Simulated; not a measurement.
**Ga8Cu3Pb9Au4: short dynamics, then relaxation**

A packing of 24 atoms, thrown in at random and pushed apart as soft spheres with like charges further apart (4 Au, 3 Cu, 8 Ga, 9 Pb) went through Langevin stages in a fixed cell of 23.29 Å³/atom, at one k point, without spin and with a Fermi–Dirac width of kT (0.05 eV at least). These are results of DFT PBE, scalar-relativistic, plane waves, PAW, not measurements.

```tsv
thermostat (K)	duration (fs)	friction (1/fs)	cutoff (eV)	mean T (K)	mean P (GPa)	mean square displacement (Å²)
1040	72	0.030	320	922	6.9	0.05
1040	81	0.030	420	1065	6.1	0.08
750	87	0.030	420	909	6.1	0.06
500	90	0.030	420	487	5.6	0.03
300	105	0.030	420	328	5.0	0.03
```

Means run over the second half of a stage; pressure includes the kinetic part; displacements count from the stage's start, the atoms' common shift taken off. In so short a run the atoms moved about a bond length or less in the hot stages, so this is an annealed packing, not a quenched equilibrium liquid.

Cell and atoms were then relaxed on coarser meshes and computed once more: Cutoff 420 eV; k points 2×3×3 on the computed 24-atom cell (Γ-centred); Gaussian smearing, width 0.10 eV; no spin polarisation.

What structure is left?

One draw of many: 24.20 Å³/atom with no gap on the mesh, 0.11 eV/atom above the elements' standard states (static lattices, no corrections for gases) (a random packing after short dynamics, relaxed).

Counting as bonded all pairs within 1.3 times the summed covalent radii:

```
atom → neighbour mean count mean length (Å) spread (Å)
         Au → Au        1.00             2.86        0.00
         Au → Cu        1.50             2.81        0.27
         Au → Ga        1.50             2.80        0.21
         Au → Pb        4.00             3.14        0.19
         Cu → Au        2.00             2.81        0.27
         Cu → Cu        1.33             2.58        0.04
         Cu → Ga        2.33             2.70        0.24
         Cu → Pb        3.67             3.09        0.23
         Ga → Au        0.75             2.80        0.21
         Ga → Cu        0.88             2.70        0.24
         Ga → Ga        3.00             2.79        0.08
         Ga → Pb        2.88             3.14        0.16
         Pb → Au        1.78             3.14        0.19
         Pb → Cu        1.22             3.09        0.23
         Pb → Ga        2.56             3.14        0.16
         Pb → Pb        3.56             3.44        0.16
```

Angles between all pairs of such bonds at an atom (mean ± spread): 98 ± 32° at Au, 98 ± 33° at Cu, 98 ± 32° at Ga, 96 ± 34° at Pb.

```xyz
24
Lattice="8.1956 0.1483 0.0381 0.1628 8.2462 -0.1714 0.0352 -0.1704 8.5992" Properties=species:S:1:pos:R:3 pbc="T T T"
Pb    3.0534    7.2553    4.5106
Pb    2.0000    5.4404    1.4472
Pb    6.9448    7.1240    1.6053
Pb    1.7325    1.6999    6.3392
Pb    4.2881    3.5688    0.1212
Pb    5.2074    4.6384    5.4824
Pb    4.8884    1.8380    2.9354
Pb    4.8983    1.4238    6.2095
Pb    0.2788    5.1714    4.5856
Ga    7.8699    1.0361    4.2614
Ga    8.1081    1.5649    0.3783
Ga    1.0160    2.7532    2.5380
Ga    1.4971    0.1425    2.2941
Ga    6.1530    7.3675    4.5532
Ga    7.2832    2.9471    6.8954
Ga    7.2756    7.5610    7.0298
Ga    7.1068    3.9661    1.1198
Au    0.1432    5.0819    7.6162
Au    4.9239    5.1385    2.6077
Au    4.8110    7.4747    7.9581
Au    2.9147    5.5358    7.0643
Cu    4.0112    7.5901    1.8157
Cu    1.4197    7.5028    8.0261
Cu    2.8136    1.2055    0.4533
```

The final mesh leaves forces up to 0.47 eV/Å and stresses up to 1.1 GPa: the relaxation ran on a coarser mesh, so the cell's shape, its bonds and its energy belong partly to that mesh.

The relaxation stopped before its thresholds.

The k mesh is coarse. Spin-orbit coupling is left out, which matters for the bands of heavy elements.

Cost: 6 runs of about 59 core-minutes in all (earlier runs that led there not counted), on Arm Neoverse V2 (shared hosts).